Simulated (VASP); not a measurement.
# TlBr in VASP: relaxing the cell with several functionals, part 2 of 2

The system is TlBr built on the rocksalt prototype, a generated structure that needn't be the ground state.

VASP 6.6.1, plane waves, PAW.

### 4 Relaxing with LDA

The input, INCAR:

```
ENCUT = 600.000000
SIGMA = 0.020000
EDIFF = 1.00e-07
EDIFFG = -5.00e-03
GGA = CA
PREC = Accurate
IBRION = 2
ISIF = 3
ISMEAR = -1
NBANDS = 17
NELM = 120
NSW = 40
LASPH = .TRUE.
LCHARG = .FALSE.
LWAVE = .FALSE.
LREAL = .FALSE.
```

The input, KPOINTS:

```
KPOINTS created by Atomic Simulation Environment
0
Gamma
6 6 6
0 0 0
```

The input, POSCAR:

```
Tl Br
 1.0000000000000000
     0.0000000000000000    3.3857452273125208    3.3857452273125208
     3.3857452273125208    0.0000000000000000    3.3857452273125208
     3.3857452273125208    3.3857452273125208    0.0000000000000000
 Tl  Br
   1   1
Cartesian
  0.0000000000000000 -0.0000000000000000 -0.0000000000000000
  3.3857452273125208  3.3857452273125208  3.3857452273125208
```

Potentials: the recommended LDA PAW datasets, 20 valence electrons in the neutral cell.

Launch:

```sh
mpirun -np 1 vasp_std
```

The first run moved the cell so far that it was started again from its end, on a fresh basis. The second run's POSCAR:

```
Tl Br
 1.0000000000000000
     0.0000000000000000    3.2133042939730942    3.2133042939730942
     3.2133042939730942    0.0000000000000000    3.2133042939730942
     3.2133042939730942    3.2133042939730942    0.0000000000000000
 Tl  Br
   1   1
Cartesian
  0.0000000000000000  0.0000000000000000  0.0000000000000000
  3.2133042939730942  3.2133042939730942  3.2133042939730942
```

The files below are the second run's.

Printed to the terminal (iteration lines stand in OSZICAR):

```text
POSCAR found type information on POSCAR TlBr
 POSCAR found :  2 types and       2 ions
 LDA part: xc-table for (Slater(with rela. corr.)+CA(PZ))
 , standard interpolation
 POSCAR, INCAR and KPOINTS ok, starting setup
 FFT: planning ... GRIDC
 FFT: planning ... GRID_SOFT
 FFT: planning ... GRID
 WAVECAR not read
 WARNING: random wavefunctions but no delay for mixing, default for NELMDL
 entering main loop
 curvature:   0.00 expect dE= 0.000E+00 dE for cont linesearch  0.000E+00
 search vector abs. value=  0.157E-06
 reached required accuracy - stopping structural energy minimisation
```

OSZICAR:

```text
N       E                     dE             d eps       ncg     rms          rms(c)
DAV:   1     0.108254820417E+03    0.10825E+03   -0.10524E+04   552   0.116E+03
DAV:   2    -0.216036082569E+01   -0.11042E+03   -0.10769E+03   656   0.238E+02
DAV:   3    -0.664243506748E+01   -0.44821E+01   -0.44715E+01   625   0.420E+01
DAV:   4    -0.667388378119E+01   -0.31449E-01   -0.31444E-01   716   0.400E+00
DAV:   5    -0.667422261567E+01   -0.33883E-03   -0.33883E-03   680   0.403E-01    0.369E+00
DAV:   6    -0.653018562934E+01    0.14404E+00   -0.27564E-01   585   0.242E+00    0.222E+00
DAV:   7    -0.651896966923E+01    0.11216E-01   -0.72922E-02   628   0.111E+00    0.926E-01
DAV:   8    -0.651847701419E+01    0.49266E-03   -0.88502E-03   610   0.567E-01    0.112E-01
DAV:   9    -0.651829175760E+01    0.18526E-03   -0.11203E-03   622   0.183E-01    0.429E-02
DAV:  10    -0.651832080550E+01   -0.29048E-04   -0.10724E-04   673   0.521E-02    0.175E-02
DAV:  11    -0.651832182314E+01   -0.10176E-05   -0.14748E-05   675   0.204E-02    0.891E-03
DAV:  12    -0.651832195705E+01   -0.13391E-06   -0.19914E-06   659   0.106E-02    0.336E-03
DAV:  13    -0.651832194480E+01    0.12252E-07   -0.23285E-07   618   0.221E-03
   1 F= -.65183219E+01 E0= -.65183219E+01  d E =-.651832E+01
```

From OUTCAR:

```text
k-points           NKPTS =     16   k-points in BZ     NKDIM =     16   number of bands    NBANDS=     17

   NELECT =      20.0000    total number of electrons

   dimension x,y,z NGX =    36 NGY =   36 NGZ =   36
   dimension x,y,z NGXF=    72 NGYF=   72 NGZF=   72

  energy-cutoff  :      600.00
  volume of cell :       66.36
      direct lattice vectors                 reciprocal lattice vectors
     0.000000000  3.213304294  3.213304294    -0.155603066  0.155603066  0.155603066
     3.213304294  0.000000000  3.213304294     0.155603066 -0.155603066  0.155603066
     3.213304294  3.213304294  0.000000000     0.155603066  0.155603066 -0.155603066

 k-points in reciprocal lattice and weights: KPOINTS created by Atomic Simulation Env
   0.00000000  0.00000000  0.00000000       0.005
   0.16666667  0.00000000  0.00000000       0.037
   0.33333333  0.00000000  0.00000000       0.037
   0.50000000  0.00000000  0.00000000       0.019
   0.16666667  0.16666667  0.00000000       0.028
   0.33333333  0.16666667  0.00000000       0.111
   0.50000000  0.16666667  0.00000000       0.111
  -0.33333333  0.16666667  0.00000000       0.111
[... 8 more k-points ...]

 E-fermi :   2.8656

 k-point     1 :       0.0000    0.0000    0.0000
  band No.  band energies     occupation
      1     -12.1487      2.00000
      2      -7.8580      2.00000
      3      -7.8580      2.00000
      4      -7.8576      2.00000
      5      -7.8576      2.00000
      6      -7.8576      2.00000
      7      -2.1858      2.00000
      8       0.1914      2.00000
      9       0.1914      2.00000
     10       0.1914      2.00000
     11       8.5798      0.00000
     12       8.5798      0.00000
     13       8.5798      0.00000
     14      10.0869      0.00000
     15      10.0869      0.00000
     16      10.0869      0.00000
     17      11.3124      0.00000

 k-point     2 :       0.1667    0.0000    0.0000
  band No.  band energies     occupation
      1     -12.0919      2.00000
      2      -7.8720      2.00000
      3      -7.8720      2.00000
      4      -7.8583      2.00000
      5      -7.8458      2.00000
      6      -7.8458      2.00000
      7      -2.6510      2.00000
      8       0.2456      2.00000
      9       0.2456      2.00000
     10       0.7698      2.00000
     11       6.7837      0.00000
     12       7.6582      0.00000
     13       7.6582      0.00000
     14       9.8613      0.00000
     15      10.6211      0.00000
     16      10.6211      0.00000
     17      12.8824      0.00000

 k-point     3 :       0.3333    0.0000    0.0000
  band No.  band energies     occupation
      1     -11.9734      2.00000
      2      -7.9000      2.00000
      3      -7.9000      2.00000
      4      -7.8622      2.00000
      5      -7.8220      2.00000
      6      -7.8220      2.00000
      7      -3.3029      2.00000
      8       0.3648      2.00000
      9       0.3648      2.00000
     10       1.7658      2.00000
     11       4.8490      0.00000
     12       6.5318      0.00000
     13       6.5318      0.00000
     14      10.2231      0.00000
     15      11.8468      0.00000
     16      11.8468      0.00000
     17      14.3277      0.00000

 k-point     4 :       0.5000    0.0000    0.0000
  band No.  band energies     occupation
      1     -11.9113      2.00000
      2      -7.9139      2.00000
      3      -7.9139      2.00000
      4      -7.8657      2.00000
      5      -7.8100      2.00000
      6      -7.8100      2.00000
      7      -3.5653      2.00000
      8       0.4310      2.00000
      9       0.4310      2.00000
     10       2.4174      2.00000
     11       3.8901      0.00000
     12       6.0939      0.00000
     13       6.0939      0.00000
     14      11.0518      0.00000
     15      13.0276      0.00000
     16      13.1857      0.00000
     17      13.1857      0.00000

[... the tables of k-points 5 to 16 left out ...]

  Total        0.0014739      0.0014739      0.0014739      0.0000000      0.0000000      0.0000000
  in kB        0.0355875      0.0355875      0.0355875      0.0000000      0.0000000      0.0000000
  external PRESSURE =       0.0355875 kB  Pullay stress =       0.0000000 kB

 POSITION                                       TOTAL-FORCE (eV/Angst)
 -----------------------------------------------------------------------------------
      0.00000      0.00000      0.00000         0.000000      0.000000     -0.000000
      3.21330      3.21330      3.21330        -0.000000     -0.000000      0.000000
 -----------------------------------------------------------------------------------
    total drift:                                0.000000      0.000000      0.000000

  FREE ENERGIE OF THE ION-ELECTRON SYSTEM (eV)
  ---------------------------------------------------
  free  energy   TOTEN  =        -6.5183219448 eV

  energy  without entropy=       -6.5183219448  energy(sigma->0) =       -6.51832194
```

CONTCAR

```
Tl Br
   1.00000000000000
     0.0000000000000000    3.2133042939730942    3.2133042939730942
     3.2133042939730942    0.0000000000000000    3.2133042939730942
     3.2133042939730942    3.2133042939730942    0.0000000000000000
  Tl              Br
     1     1
Direct
     0.0000000000000000    0.0000000000000000    0.0000000000000000
     0.5000000000000000    0.5000000000000000    0.5000000000000000

  0.00000000E+00  0.00000000E+00  0.00000000E+00
  0.00000000E+00  0.00000000E+00  0.00000000E+00
```

It took 23 s on 1 MPI rank of Intel Xeon Platinum 8488C, shared host; peak memory 0.18 GiB.

```
                       before   after    change
                a (Å)   6.771   6.427   -5.09 %
     volume (Å³/atom)  38.812  33.178  -14.51 %
shortest distance (Å)   3.386   3.213   -5.09 %
          space group   Fm-3m   Fm-3m      same
```

### 5 Results

What follows sums up all 2 parts.

```
 level  a (Å)  volume (Å³/atom)  space group
   PBE  6.772            38.822        Fm-3m
PBEsol  6.560            35.288        Fm-3m
   LDA  6.427            33.178        Fm-3m
```

The PBE run changed the volume by +95.8 % from its own start of 19.82 Å³/atom. The volume spreads over 17.0 %, from LDA to PBE. LDA's volume lies 14.5 % below PBE's.
